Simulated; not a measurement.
Theory: DFT PBE, scalar-relativistic, plane waves, PAW. Several structures of SbSe5 from a search were relaxed, and the powder pattern of one of them was computed from 10° to 70° in 2θ (λ = 1.5406 Å).

Cu Kα1 powder pattern (kinematic, no thermal factors).
```tsv
2θ (°)	relative intensity
15.78	85
19.40	6
21.25	7
23.46	6
29.36	4
31.86	100
32.76	48
34.27	13
36.55	21
37.15	11
39.26	2
39.38	3
40.68	3
43.28	20
43.56	4
46.34	69
47.98	15
48.14	10
48.62	4
49.81	1
50.36	9
55.32	20
56.33	3
57.64	2
59.31	16
59.85	1
59.87	4
60.90	1
62.20	2
63.74	1
66.01	1
66.58	11
66.71	3
67.10	2
67.93	2
68.66	5
```

Question: Which structure gives it?
A. Space group Immm (No. 71), orthorhombic, a = 5.463 Å, b = 7.578 Å, c = 8.355 Å. Sb is surrounded by 6 Se at 2.73–2.80 Å; around Se on a site of symmetry m lie 3 Se at 2.74–2.85 Å and 1 Sb at 2.80 Å; Se on a site of symmetry mmm has 2 Sb at 2.73 Å and 4 Se at 2.85 Å.
B. Space group R3m (No. 160), trigonal, a = 7.537 Å, c = 17.556 Å. Sb has 3 Se at 2.64 Å and 1 Se at 2.99 Å; around Se on a site of symmetry m lie 2 Se at 2.62–2.72 Å and 1 Sb at 2.64 Å; Se on a site of symmetry 3m has 4 Se at 2.72–2.77 Å and 1 Sb at 2.99 Å; 1 more site not described.
C. Space group R-3m (No. 166), trigonal, a = 7.491 Å, c = 10.886 Å. Sb is surrounded by 6 Se at 2.82 Å and 2 Se at 3.31 Å; Se on a site of symmetry 2/m has 2 Se at 2.63 Å and 2 Sb at 2.82 Å; Se on a site of symmetry 3m has 3 Se at 2.63 Å and 1 Sb at 3.31 Å.

Answer: A. Its strongest line, at 2θ = 31.86°, has d = λ/(2 sin θ) = 2.807 Å and is the (0 2 2) reflection of the conventional Immm cell with a = 5.463 Å, b = 7.578 Å, c = 8.355 Å. The others have their strongest lines at 14.5° (R3m); 34.4° (R-3m). In energy it lies 57 meV/atom above the lowest of those shown.

These are computed cells and needn't be stable.

Timing: 3 of the runs behind this (PBE cell relaxation; inputs of 6 atoms) took 59 s to 7 min of wall time each, on one thread of AMD EPYC 7R43 (Zen 3). Launch command: `dft run input.yaml --threads 1 --pin off --max-ram 2560MiB --backend cpu --events-out ev --progress --plain --runs-dir out`. The hosts were shared, and the program was a development build.
